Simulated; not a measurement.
Structure types of BiSb were relaxed at one common pressure (all-electron LAPW under PBE, scalar-relativistic, no spin polarisation, zero temperature). They take these volumes:

```json
{"type": "rocksalt", "space group": "Fm-3m", "V (Å³/atom)": "21.01"}
{"type": "CsCl", "space group": "Pm-3m", "V (Å³/atom)": "19.35"}
{"type": "zincblende", "space group": "F-43m", "V (Å³/atom)": "25.28"}
{"type": "distorted anti NiAs", "space group": "P6_3/mmc", "V (Å³/atom)": "19.42"}
{"type": "distorted wurtzite", "space group": "P6_3mc", "V (Å³/atom)": "19.90"}
```

Question: At about which pressure, and is the densest type also the lowest in enthalpy?

Answer: 62 GPa. The densest is CsCl, and it is also the lowest in enthalpy among these.

Cost: 5 timed runs behind this (inputs of 2 to 4 atoms) took 72 s to 3.5 min of wall time each (median 99 s), on one thread of Arm Neoverse V1. The hosts were shared, and the program was a development build.
